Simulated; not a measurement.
All numbers below come from an electronic-structure code, DFT PBE, scalar-relativistic, plane waves, PAW. Settings: cutoff 420 eV, Γ-centred meshes spaced at most about 0.3 Å⁻¹, and about 0.25 Å⁻¹ or finer for metals (2π included), Gaussian smearing. No spin polarisation.

These are static total energies at zero pressure.

Two forms of Li5Ge2N were relaxed alike.

A.

Space group R-3m:H (No. 166). a = 4.016 Å, b = 4.016 Å, c = 25.145 Å, α = 90.00°, β = 90.00°, γ = 120.00°
| atom | site | symmetry | x | y | z |
| --- | --- | --- | --- | --- | --- |
| Li | 6c | 3m | 0.6667 | 0.3333 | 0.7586 |
| Li | 6c | 3m | 0.0000 | 0.0000 | 0.8243 |
| Li | 3a | -3m | 0.0000 | 0.0000 | 0.0000 |
| Ge | 6c | 3m | 0.0000 | 0.0000 | 0.6964 |
| N | 3b | -3m | 0.6667 | 0.3333 | 0.8333 |

B.

Space group P-3m1 (No. 164). a = 3.922 Å, b = 3.922 Å, c = 9.297 Å, α = 90.00°, β = 90.00°, γ = 120.00°
| atom | site | symmetry | x | y | z |
| --- | --- | --- | --- | --- | --- |
| Li | 2c | 3m. | 0.0000 | 0.0000 | 0.7979 |
| Li | 2d | 3m. | 0.3333 | 0.6667 | 0.0185 |
| Li | 1b | -3m. | 0.0000 | 0.0000 | 0.5000 |
| Ge | 2d | 3m. | 0.3333 | 0.6667 | 0.4169 |
| N | 1a | -3m. | 0.0000 | 0.0000 | 0.0000 |

Question: Which would you expect to be lower, and how large is the difference?

Answer: A is lower, by 47 meV/atom. A has space group R-3m (No. 166), 14.6 Å³/atom and no gap on its mesh; B has space group P-3m1 (No. 164), 15.5 Å³/atom and no gap. Counting Ge or Li atoms around N (for each partner element, those within 1.25 times its shortest distance or 1.15 times the sum of covalent radii, where it is the nearest in units of that sum or under 1.3; a plus sign parts groups by distance over the sum of covalent radii), A and B both have N 2+6. The denser one is the lower, and pressure would at first widen the difference. Both come from invented guesses. The lowest form computed isn't among them: it has space group Pm (No. 6), 14.6 Å³/atom and lies 31 meV/atom below the best shown.

Cells relaxed within their symmetry can be saddle points. Some types were kept out of the candidates beforehand, so the set may lack a known form.
